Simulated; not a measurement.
Computed with an electronic-structure code, DFT PBE, scalar-relativistic, plane waves, PAW. The final run on the 8-atom cell used 420 eV, a Γ-centred 8×8×4 mesh, 0.02 eV smearing and no spin polarisation.

Energies over the elements count from the elements' standard structures at the same level, with no fitted energy shifts. The references include black phosphorus.

Question: Propose a candidate for a tetragonal semiconductor with formula Al₃BP₄, with a gap near 1.0 eV, a formation energy near −0.40 eV/atom and a density near 2.43 g/cm³, in a cell of 8 atoms.

Answer: Al₃BP₄, space group P-4m2 (No. 115). Al on a site of symmetry 2mm is surrounded by 4 P at 2.34–2.36 Å; Al on a site of symmetry -4m2 is surrounded by 4 P at 2.34 Å; B has 4 P at 2.13 Å; P on its first site is surrounded by 2 B at 2.13 Å and 2 Al at 2.36 Å; 1 more site not described.

```cif
data_structure
_symmetry_space_group_name_H-M 'P 1'
_symmetry_Int_Tables_number 1
_cell_length_a 3.6889
_cell_length_b 3.6889
_cell_length_c 10.8397
_cell_angle_alpha 90.000
_cell_angle_beta 90.000
_cell_angle_gamma 90.000
_cell_volume 147.51
loop_
_atom_site_label
_atom_site_type_symbol
_atom_site_fract_x
_atom_site_fract_y
_atom_site_fract_z
_atom_site_occupancy
Al1 Al 0.00000 0.00000 0.73379 1
Al2 Al 0.00000 0.00000 0.26621 1
Al3 Al 0.50000 0.50000 0.00000 1
B1 B 0.50000 0.50000 0.50000 1
P1 P 0.50000 0.00000 0.59864 1
P2 P 0.00000 0.50000 0.40136 1
P3 P 0.50000 0.00000 0.13323 1
P4 P 0.00000 0.50000 0.86677 1
```

- Volume per atom: 18.44 Å³
- Density: 2.43 g/cm³
- Formation energy: −0.398 eV/atom
- Gap on the 8×8×4 mesh of the 8-atom cell: 0.97 eV

The cell was found from a structure generator's guess, not taken from experiment. The answer needn't be unique; the calculation gave this one.

Kohn–Sham gaps at this level usually fall short of measured ones. The reference form of P is held partly by dispersion forces, which this level lacks. Symmetry constrained the relaxation, so the result can be a saddle point. Another cell of Al3BP4 relaxed alike, in I-42m, lies 70 meV/atom lower, so this cell isn't the stable form at this level.

Wall-clock times with 8 atoms in the input, where recorded: PBE single point, 7.3 s; PBE cell relaxation (3 runs), 44 to 90 s each. They ran on one thread of Arm Neoverse V1. Launch command: `dft run input.yaml --threads 1 --pin off --max-ram 2560MiB --backend cpu --events-out ev --progress --plain --runs-dir out`. This isn't a like-for-like benchmark. The hosts were shared with other jobs. The program was a development build.
